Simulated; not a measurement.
All numbers below come from DFT PBE, scalar-relativistic, plane waves, PAW, and for the lanthanide a 4f-in-core norm-conserving potential. Cutoff 770 eV, Γ-centred meshes of about 0.25 Å⁻¹ or finer for metals and 0.3 Å⁻¹ for insulators (2π included), Gaussian smearing. No spin polarisation.

These are static total energies at zero pressure.

Two relaxed structures of ErC₃:

1.

```cif
data_structure
_symmetry_space_group_name_H-M 'R-3m:H'
_symmetry_Int_Tables_number 166
_cell_length_a 3.6367
_cell_length_b 3.6367
_cell_length_c 15.6524
_cell_angle_alpha 90.000
_cell_angle_beta 90.000
_cell_angle_gamma 120.000
_cell_volume 179.28
loop_
_atom_site_label
_atom_site_type_symbol
_atom_site_symmetry_multiplicity
_atom_site_Wyckoff_symbol
_atom_site_fract_x
_atom_site_fract_y
_atom_site_fract_z
_atom_site_occupancy
Er1 Er 3 a 0.00000 0.00000 0.00000 1
C1 C 3 b 0.66667 0.33333 0.83333 1
C2 C 6 c 0.66667 0.33333 0.91701 1
```

2.

```cif
data_structure
_symmetry_space_group_name_H-M 'R-3m:H'
_symmetry_Int_Tables_number 166
_cell_length_a 4.7419
_cell_length_b 4.7419
_cell_length_c 7.4881
_cell_angle_alpha 90.000
_cell_angle_beta 90.000
_cell_angle_gamma 120.000
_cell_volume 145.82
loop_
_atom_site_label
_atom_site_type_symbol
_atom_site_symmetry_multiplicity
_atom_site_Wyckoff_symbol
_atom_site_fract_x
_atom_site_fract_y
_atom_site_fract_z
_atom_site_occupancy
Er1 Er 3 b 0.33333 0.66667 0.16667 1
C1 C 6 c 0.33333 0.66667 0.84278 1
C2 C 3 a 0.00000 0.00000 0.00000 1
```

Question: Which would you expect to be lower, and how large is the difference?

Answer: Cell 1 is lower, by 182 meV/atom. Cell 1 has space group R-3m (No. 166), 14.9 Å³/atom and no gap on its mesh; cell 2 has space group R-3m (No. 166), 12.2 Å³/atom and no gap. Counting C atoms around Er (those within 1.25 times the shortest such distance or 1.15 times the sum of covalent radii, 1.27 where that leaves under three; a plus sign parts nearer from farther groups), cell 1 has Er 6 and cell 2 has Er 2+6+6. Cell 1 and cell 2 both hold C–C units of three or more atoms. The lower one is the more open, so pressure narrows the difference. Even the lower one lies +0.25 eV/atom against the reference forms of the elements (uncorrected), so neither is stable at this level. Both come from trial cells of a structure search.

In R-3m at 14.9 Å³/atom, R-3m at 12.2 Å³/atom an odd number of valence electrons (the lanthanide is held trivalent, its 4f shell in the core) allows no gap without spin; another valence of the lanthanide, a larger cell or a magnetic state could open one. Cell 1 has imaginary phonons (to 29i cm⁻¹ on its k mesh, which matters in a metal), so it may be a saddle point. A kick in its own cell came back all the same. Other cells relaxed within their symmetry can be saddle points.

The lanthanide is trivalent by construction, without f bands, f moments or other valences.

Wall time of the runs, where recorded: PBE cell relaxation (2 runs, 4 atoms), 43 s to 2.2 min each on one thread; PBE phonon run, 6.1 min on 3 threads. They ran on Intel Xeon 6975P-C (Granite Rapids). Launch command of the longest: `dft run input.yaml --threads 3 --pin off --max-ram 8448MiB --backend cpu --events-out ev --progress --plain --runs-dir out`. The times give a sense of scale, and aren't a controlled comparison. The hosts were shared, and the program was a development build.
